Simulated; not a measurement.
A set of 12 reactions (ligand exchange), with CCSD(T)/CBS values in kJ/mol:

| reaction | ΔE |
| --- | --- |
| `[CH3][AlH2]` + `NCN` → `NC[NH][AlH2]` + CH₄ | -108.6 |
| `C[SiH](Cl)[GeH3]` + HBr → `C[SiH](Cl)Br` + GeH₄ | -86.8 |
| `O[SiH2]C1=NC1` + `C=C[SiH2]N` → `C=C[SiH2]N[SiH2]O` + `C1=NC1` | -54.8 |
| `[CH3][GeH2][GeH3]` + CH₃SH → `C[S][GeH2][CH3]` + GeH₄ | -17.8 |
| `CC[SiH2]O` + `S[SiH](Cl)Cl` → `O[SiH2]S[SiH](Cl)Cl` + `CC` | -87.0 |
| `N[SiH2]P` + CH₃OH → `CO[SiH2]P` + NH₃ | -49.4 |
| `CC[C](=O)[ZnH]` + `C[SiH2]O` → `C[SiH2][O][ZnH]` + `CCC=O` | -101.8 |
| `[SiH3]O[SiH2][SiH3]` + `[NH2][In]([OH])[SH]` → `[NH2][In]([SH])[O][SiH3]` + `O[SiH2][SiH3]` | -2.6 |
| `N[SiH2]O[Si](N)(Cl)Cl` + `BO` → `BO[SiH2]N` + `N[Si](O)(Cl)Cl` | 27.8 |
| `F[Si]1([GeH3])CO1` + `CC(=O)O` → `CC(=O)[O][GeH3]` + `F[SiH]1CO1` | -15.2 |
| `O/C=[C](\[AlH2])[SiH3]` + `[NH2][AlH][SeH]` → `[SiH3][NH][AlH][SeH]` + `O/C=[CH]\[AlH2]` | -39.9 |
| `C=[CH][Al]([CH3])[CH3]` + `N=C=O` → `[CH3][Al]([CH3])[N]=C=O` + `C=C` | -150.7 |

Gas-phase electronic energies from the program, PBE0-D4/def2-TZVP geometries. CCSD(T)/CBS adds triple-zeta CCSD(T) − MP2 to the extrapolated MP2 energy (def2 sets, frozen cores). This one scheme is used for every species. Double bonds are as drawn, so ΔE can hold a change between cis and trans. Functionals use def2-TZVPP. B3LYP here is the variant with VWN-RPA as its local correlation; programs differ in this. def2 core potentials past Kr. For Br, Ge, In, Se outer-core shells are correlated without core-valence functions, which leaves a few kJ/mol of doubt a bond. Scalar relativity is left out up to krypton. Each species was taken in one conformer, which may not be the lowest.

Give the mean, mean absolute and largest difference (level minus CCSD(T)/CBS, kJ/mol) for: PBE-D4, r2SCAN-D4, B3LYP-D4, ωB97M-V, B2PLYP, PBE, r2SCAN, B3LYP, HF/def2-TZVPP, CCSD/def2-TZVPP, CCSD(T)/def2-TZVPP, HF/def2-QZVPP, MP2/def2-QZVPP, SCS-MP2/def2-QZVPP. (Best estimate.)

The program gave:
```csv
level,mean,mean absolute,largest
PBE-D4,7.3,7.8,19.3
r2SCAN-D4,1.2,2.2,5.8
B3LYP-D4,1.3,2.5,6.5
ωB97M-V,0.9,1.6,6.3
B2PLYP,-0.5,2.1,5.2
PBE,7.8,8.7,18.8
r2SCAN,1.3,2.0,5.7
B3LYP,2.1,3.9,10.1
HF/def2-TZVPP,-6.6,8.6,-20.5
CCSD/def2-TZVPP,-0.5,2.3,6.2
CCSD(T)/def2-TZVPP,0.0,1.4,-4.2
HF/def2-QZVPP,-7.2,9.1,-23.0
MP2/def2-QZVPP,-2.9,3.0,-6.9
SCS-MP2/def2-QZVPP,-3.6,3.6,-11.5
```

The largest T1 diagnostic in the set is 0.018, for `N=C=O` (customary mark 0.02).

CCSD(T)/CBS is a level of theory with its own doubt, and the functionals carry their triple-zeta basis error, so these figures describe this set and don't rank the functionals.

Wall-clock times of runs on species here (2 to 15 atoms): PBE-D4/def2-TZVPP single point (47 runs), 0.3 to 10 s each on 2 to 4 threads, plus one NVIDIA H100 GPU for 4 of the runs; r2SCAN-D4/def2-TZVPP single point (47 runs), 0.6 to 23 s each on 2 to 4 threads, plus one NVIDIA H100 GPU for 4 of the runs; PBE0-D4/def2-TZVP relaxation (47 runs), 0.85 s to 3.9 min each on 2 to 4 threads, plus one NVIDIA H100 GPU for 7 of the runs; PBE0-D4/def2-TZVP vibrational analysis (36 runs), 1.7 s to 5.3 min each on 2 to 4 threads, plus one NVIDIA H100 GPU for one of the runs. They ran on various AMD EPYC, Arm Neoverse and Intel Xeon processors (where recorded). Some hosts and some GPUs were shared with other jobs. The program was a development build.
